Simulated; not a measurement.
Band gaps on a Γ-centred 6×6×6 mesh, computed with r²SCAN (all-electron LAPW, point nucleus), no spin polarisation, no spin–orbit coupling.

Problem. Rank by gap, smallest first.
A. TlCl (CsCl, a = 3.900 Å)
B. SrO (rock salt, a = 5.200 Å)
C. ZnS (zinc blende, a = 5.450 Å)
D. ZnO (zinc blende, a = 4.620 Å)
E. LiF (rock salt, a = 4.070 Å)
F. KBr (rock salt, a = 6.700 Å)

Solution. D (1.08 eV), C (2.56 eV), A (2.63 eV), B (3.81 eV), F (4.95 eV), E (9.77 eV).

Model structures, not the usual forms at ambient conditions (metastable or hypothetical): ZnO (zinc blende type). A gap read on the mesh is an upper bound of this method's gap, since the mesh can miss a band edge. The k-mesh is modest, so these values aren't fully converged in k. Spin–orbit coupling is left out; with heavy elements it can shift the gap and split levels by tenths of an eV. Semilocal functionals give gaps that mostly lie well below measured ones.
